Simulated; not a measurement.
## 4 guesses for TaSi₅ and where they end

These are results of DFT PBE, scalar-relativistic, plane waves, PAW, not measurements. All cells share a 420 eV cutoff and Γ-centred k meshes spaced at most about 0.3 Å⁻¹ (about 0.25 or finer for metals, 2π included). No spin polarisation in the final relaxations.

Each guess was relaxed in cell and atoms at zero pressure, within the symmetry of its start. Temperature and zero-point effects are left out. Coordination counts Si atoms around Ta (those within 1.25 times the shortest such distance or 1.15 times the sum of covalent radii, 1.27 where that leaves under three; a plus sign parts nearer from farther groups).

```tsv
guess	made from	start group	V start (Å³/atom)	end group	V end (Å³/atom)	coordination at the end	gap on mesh (eV)	E over the lowest end (meV/atom)
1	HoCu5 type	F-43m	15.1	?	?	?	?	?
2	CeCo5 type	P6/mmm	15.5	P6/mmm (CaCu5)	15.1	Ta 6+12	0	341
3	Mg5Cd type	P-6m2	19.4	P-6m2	15.4	Ta 6	0	147
4	random cell	P6/mmm	17.7	P6/mmm	14.8	Ta 2+12	0	0
```

Guess 1 as it starts:

```
Ta Si
1.0
     0.00000    3.56185    3.56185
     3.56185    0.00000    3.56185
     3.56185    3.56185    0.00000
Ta Si
1 5
Cartesian
  0.0000 0.0000 0.0000
  1.7809 1.7809 1.7809
  4.4523 2.6714 2.6714
  4.4523 4.4523 4.4523
  2.6714 4.4523 2.6714
  2.6714 2.6714 4.4523
```

Task: Predict the end of this guess and its energy over the lowest end.

Result: It ends in space group F-43m (No. 216), with a = 7.005 Å, 14.3 Å³/atom and no gap. It lies 113 meV/atom over the lowest end, above guess 4 and below guess 3. Counting Si atoms around Ta, this end has Ta 16 and the lowest (guess 4) has Ta 2+12. This end and the lowest (guess 4) both hold Si–Si bonds in all directions.

```
CELL_PARAMETERS angstrom
0.00000 3.50249 3.50249
3.50249 0.00000 3.50249
3.50249 3.50249 0.00000
ATOMIC_POSITIONS crystal
Ta 0.00000 0.00000 0.00000
Si 0.25000 0.25000 0.25000
Si 0.62446 0.62446 0.62446
Si 0.12662 0.62446 0.62446
Si 0.62446 0.62446 0.12662
Si 0.62446 0.12662 0.62446
```

The zero of energy is the elements' standard structures at the same level; no fitted shifts are applied.

Task: Is the lowest end bound against the elements?

Result: No: its formation energy is +0.20 eV/atom. The separate elements lie lower, so it is unstable against them.

These runs have no spin–orbit coupling, which can matter for Ta. A magnetic state wasn't ruled out in cells without spin, among them P6/mmm at 14.8 Å³/atom, F-43m, P-6m2, P6/mmm at 15.1 Å³/atom. Cells relaxed within their symmetry can be saddle points. A lower structure may well exist outside this small set. Some candidate types were left out of the draw beforehand, so a known form may be missing.

Time and hardware: 4 of the runs behind this (PBE cell relaxation; inputs of 6 atoms) took 41 to 85 s of wall time each, on one thread of Arm Neoverse V1. Launch command: `dft run input.yaml --threads 1 --pin off --max-ram 2560MiB --backend cpu --events-out ev --progress --plain --runs-dir out`. The hosts were shared, and the program was a development build.
